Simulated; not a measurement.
## Pd vacancy in GdPd, calculated

All numbers are calculated (PBE, collinear spin, no spin-orbit coupling; PAW set soft_2, 420 eV, k-mesh 3×3×3), not measured.

The relaxed host crystal (no gap at this level of theory):

```
CELL_PARAMETERS angstrom
1.91091 -5.35230 0.00000
1.91091 5.35230 0.00000
0.00000 0.00000 4.55876
ATOMIC_POSITIONS crystal
Gd 0.86268 0.13732 0.25000
Gd 0.13732 0.86268 0.75000
Pd 0.58583 0.41417 0.25000
Pd 0.41417 0.58583 0.75000
```

Supercell of 24 atoms, rows of the matrix [[-2,-1,1],[2,1,1],[1,2,-1]] times the cell vectors; Pd vacancy at (0.586, 0.414, 0.250) in fractions of the cell above. Atoms are relaxed at the host's cell.

Distances from the empty Pd site (Å), by shell of the perfect crystal:

```
shell      perfect crystal  relaxed, charge 0
 2 Pd                 2.93               2.90
 1 Gd                 2.96               3.02
 6 Gd  3.04 (3.03 to 3.06)               3.05
```

```csv
charge,moment of the cell (μB),gap of the cell on the mesh (eV)
0,86.50,0.00
```

At charge 0 the unpaired electrons sit on atoms with moments (μB): 12 Gd of 6.99.

Formation energy of the neutral defect: 2.02 eV, taking atoms from and to the elements' standard states (no corrections for gases), so it belongs to those chemical potentials alone.

Caveats: Gd without a U keeps its half-filled shell, but its 4f levels lie too near the Fermi level; open f or d shells may hold a state above the lowest; small supercell, so energies and levels can be off by tenths of an eV; the atoms kept the symmetry of the start, so a distorted state could lie lower.

Wall times, where recorded: PBE cell relaxation (2 runs, 4 atoms), 37 to 52 s each; PBE single point (24 atoms), 69 s; PBE relaxation (23 atoms), 8.6 min. They ran on 8 threads of Arm Neoverse V2. Launch command: `dft run input.yaml --threads 8 --pin off --max-ram 14336MiB --backend cpu --events-out ev --progress --plain --runs-dir out`. The times give a sense of scale, and aren't a controlled comparison. The machines were shared, and the program was a development build.
